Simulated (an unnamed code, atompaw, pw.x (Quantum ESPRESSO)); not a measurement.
## pw.x on fcc W: one setting changed

Potential: PAW, atompaw 4.2.0.5, PBEsol; core [Kr] 4d10 4f14, reference 5s2 5p6 5d4 6s1.5 6p0.5; waves: 5s (bound): rc 1.55 bohr; 6s (bound): rc 1.78 bohr; 5p (bound): rc 1.35 bohr; 6p (bound): rc 2.25 bohr; 5d (bound): rc 2.00 bohr; 5d channel at 1.45 Ry: rc 2.00 bohr; local part: ultrasoft scheme with l = 3 at 0.5 Ry, radius 1.65 bohr; core correction: smooth core density matched at 1.90 bohr; augmentation: sinc compensation charge, radius 1.65 bohr; PAW radius 2.25 bohr; waves and projectors: custom polynom vanderbiltortho.

The reference run (k-mesh 14³, cutoffs 70/700 Ry, Fermi–Dirac 0.01 Ry, mixing_beta 0.4, conv_thr 1e-9, no spin) gives -0.83 GPa at 15.995 Å³/atom, where all-electron LAPW gives 0.14 GPa. This run, with its own iteration cap, changes tot_charge to -2, a wrong or extreme entry chosen on purpose.

```
&control
  calculation='scf', prefix='x', pseudo_dir='./', outdir='./tmp', tstress=.true., disk_io='none'
/
&system
  ibrav=0, nat=1, ntyp=1, ecutwfc=70, ecutrho=700, nbnd=15,
  occupations='smearing', smearing='fd', degauss=0.01, tot_charge=-2
/
&electrons
  conv_thr=1e-09, mixing_beta=0.4, electron_maxstep=70
/
ATOMIC_SPECIES
W 1.0 W.UPF
CELL_PARAMETERS angstrom
  0.00000000 1.99979164 1.99979164
  1.99979164 0.00000000 1.99979164
  1.99979164 1.99979164 0.00000000
ATOMIC_POSITIONS crystal
W 0.0000 0.0000 0.0000
K_POINTS automatic
14 14 14 0 0 0
```

```bash
pw.x < W.scf.in > W.scf.out
```

**Question.** How does the run end?

**Answer.** It converges in 8 iterations; the free energy moves by +44.83 eV/atom and the pressure by +506.67 GPa. The cell is charged against a uniform background, so energy and pressure depend on the zero of the potential and are not those of the crystal.

```
Message from routine setup:
     using ibrav=0 with symmetry is DISCOURAGED, use correct ibrav instead
     lattice parameter (alat)  =       5.3444  a.u.
     unit-cell volume          =     107.9396 (a.u.)^3
     number of electrons       =        16.00
     number of Kohn-Sham states=           15
     kinetic-energy cutoff     =      70.0000  Ry
     charge density cutoff     =     700.0000  Ry
     scf convergence threshold =      1.0E-09
     Exchange-correlation= SLA PW PSX PSC
     number of k points=   104  Fermi-Dirac smearing, width (Ry)=  0.0100
     iteration #  1     ecut=    70.00 Ry     beta= 0.40
     total energy              =    -747.34899852 Ry
     estimated scf accuracy    <       1.52855836 Ry
     iteration #  2     ecut=    70.00 Ry     beta= 0.40
     total energy              =    -747.45360482 Ry
     estimated scf accuracy    <       0.09547474 Ry
     iteration #  3     ecut=    70.00 Ry     beta= 0.40
     total energy              =    -747.48945358 Ry
     estimated scf accuracy    <       0.00300876 Ry
     [... 2 iterations left out ...]
     iteration #  6     ecut=    70.00 Ry     beta= 0.40
     total energy              =    -747.49080416 Ry
     estimated scf accuracy    <       0.00000141 Ry
     iteration #  7     ecut=    70.00 Ry     beta= 0.40
     total energy              =    -747.49080448 Ry
     estimated scf accuracy    <       0.00000022 Ry
     iteration #  8     ecut=    70.00 Ry     beta= 0.40
     the Fermi energy is    23.6010 ev
!    total energy              =    -747.49080450 Ry
     estimated scf accuracy    <          1.2E-10 Ry
     smearing contrib. (-TS)   =      -0.00302662 Ry
     The total energy is F=E-TS. E is the sum of the following terms:
     one-electron contribution =      -6.28706589 Ry
     hartree contribution      =      18.79863890 Ry
     xc contribution           =     -18.71989752 Ry
     ewald contribution        =    -118.89640834 Ry
     one-center paw contrib.   =    -622.38304503 Ry
     convergence has been achieved in   8 iterations
          total   stress  (Ry/bohr**3)                   (kbar)     P=     5058.41
     Message from routine punch:
     Nothing written, as per user request (disk_io='none')
```

The run took about 17 s on one core of a shared host (AMD EPYC 9R45 96-Core Processor, 96 threads, 376 GiB, load 48).

Quantum ESPRESSO was version 7.5.
